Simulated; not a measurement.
**Notes on CdGa$_{2}$Se$_{4}$**

```
Cd Ga Se
1.0
     0.00000    5.78634    0.00000
     5.78634    0.00000    0.00000
     2.89317    2.89317   -5.60780
Cd Ga Se
1 2 4
Direct
  0.00000 0.00000 0.00000
  0.75000 0.25000 0.50000
  0.50000 0.50000 0.00000
  0.39500 0.40500 0.73000
  0.59500 0.12500 0.27000
  0.87500 0.86500 0.73000
  0.13500 0.60500 0.27000
```

The numbers come from plane-wave PAW DFT: r2SCAN, no spin polarisation, 500 eV, 5×5×5 Γ-centred k points, methfessel-paxton occupations (width 0.0344 eV). Nothing was relaxed.

Is there a gap, and of what kind?

The gap is 1.81 eV, direct at the points sampled.

Is it stable against the elements?

-0.74 eV an atom against the elements' usual phases (free molecules for gases, crystals otherwise, with no correction for O₂ or N₂), so it is bound against them; other compounds may still compete. Relaxing would lower it.

How is the charge shared?

Bader charges in e: Cd +0.80, Ga +1.07, Se -0.74. In the mean Ga gives up most and Se takes most.

Which atom feels the largest force, and which way?

The largest is on Se4 (and as large on other atoms): 0.26 eV/Å, components (0.04, 0.24, 0.09). It makes 67° with the line to a nearest neighbour, Ga3 at 2.45 Å.

What do density and ELF say about some of the short contacts?

Ga–Se at 2.45 Å: least valence density 0.48 e/Å³ and ELF 0.54 there. Cd–Se at 2.65 Å: least valence density 0.37 e/Å³ and ELF 0.27 there. These are pseudo-fields; inside the PAW spheres they differ from the all-electron ones.

Origin: a known structure type with other elements, at an estimated volume, so it need not be a known compound.

Cost: the run behind this (7 atoms in its input) took 2.2 min (wall time) on one thread (processor not recorded). The program was a development build.
